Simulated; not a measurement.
## A disordered cell of EuI2 beside its crystal

All numbers are calculated (PBE, collinear spin, no spin-orbit coupling; PAW set soft_2, 420 eV), not measured. The crystal was solved on a k mesh of 4×4×4 points, the disordered cell on 2×2×2.

The crystal, relaxed (space group 14):

```
CELL_PARAMETERS angstrom
7.87028 0.00000 -0.03553
0.00000 8.22394 0.00000
-1.33946 0.00000 7.94984
ATOMIC_POSITIONS crystal
Eu 0.28577 0.05258 0.19257
Eu 0.71423 0.55258 0.30743
Eu 0.71423 0.94742 0.80743
Eu 0.28577 0.44742 0.69257
I 0.08514 0.37399 0.30302
I 0.91486 0.87399 0.19698
I 0.91486 0.62601 0.69698
I 0.08514 0.12601 0.80302
I 0.43136 0.76596 0.49139
I 0.56864 0.26596 0.00861
I 0.56864 0.23404 0.50861
I 0.43136 0.73404 0.99139
```

18 atoms were packed at random into a cubic cell of 8 % more volume than the crystal, run there for 492 fs with a thermostat set to 1360 K, cooled for 408 fs (to 380 K at the end) and relaxed with the volume free. That is too short for the atoms to find their places (mean square shift in the hot run: Eu 0.2, I 0.3 Å²), so the result is one frozen random packing, not an equilibrated glass.

| neighbours | within (Å) | crystal, mean (range) | disordered, mean (range) | mean distance, crystal (Å) | mean distance, disordered (Å) |
| --- | --- | --- | --- | --- | --- |
| I around Eu | 4.26 | 7.0 | 6.8 (6 to 8) | 3.35 | 3.40 |

The disordered cell lies 0.08 eV an atom above the crystal and takes 7 % more volume. That lies within a few per cent of the volume it was packed at and isn't the density of an equilibrated glass. Its gap on the mesh is 0.97 eV, against 1.12 eV in the crystal. Bader charges: Eu 1.44 to 1.46 e, I -0.74 to -0.71 e.

The disordered cell:

```
EuI2 disordered
1.0
     9.3655    0.0000    0.0000
     0.0000    9.3655    0.0000
     0.0000    0.0000    9.3655
Eu I
6 12
Direct
  0.8479 0.9220 0.8846
  0.4519 0.7647 0.6080
  0.9789 0.4226 0.8920
  0.3215 0.2127 0.6352
  0.9300 0.0152 0.3821
  0.3781 0.6950 0.1568
  0.4143 0.4698 0.4163
  0.6640 0.0797 0.6118
  0.2957 0.0007 0.3438
  0.7266 0.6062 0.7652
  0.3214 0.5051 0.8525
  0.0802 0.8177 0.6384
  0.7911 0.2036 0.1135
  0.0092 0.3227 0.5408
  0.4905 0.9168 0.9286
  0.0290 0.7083 0.1081
  0.6750 0.7777 0.3253
  0.1416 0.1273 0.9192
```

Caveats: 4f shell without a U, which puts 4f levels too near the Fermi level; open f or d shells may hold a state above the lowest; relaxed at the zone centre alone, so forces of up to 0.1 eV/Å are left on the mesh used here; the cell was held cubic, which leaves uneven stresses of up to 0.6 GPa; so small a difference in energy isn't settled by these runs; one small cell; the crystal itself isn't shown to be the stable phase.

Wall times, where recorded: PBE single point (18 atoms), 45 s; PBE cell relaxation (2 runs, 12 to 18 atoms), 2.2 to 4.4 min each; PBE dynamics run (2 runs, 18 atoms), 7.4 to 8.1 min each. They ran on 8 threads of Intel Xeon 6975P-C (Granite Rapids). Launch command: `dft run input.yaml --threads 8 --pin off --max-ram 14336MiB --backend cpu --events-out ev --progress --plain --runs-dir out`. Each time covers all that its run computed. The hosts were shared, and the program was a development build.
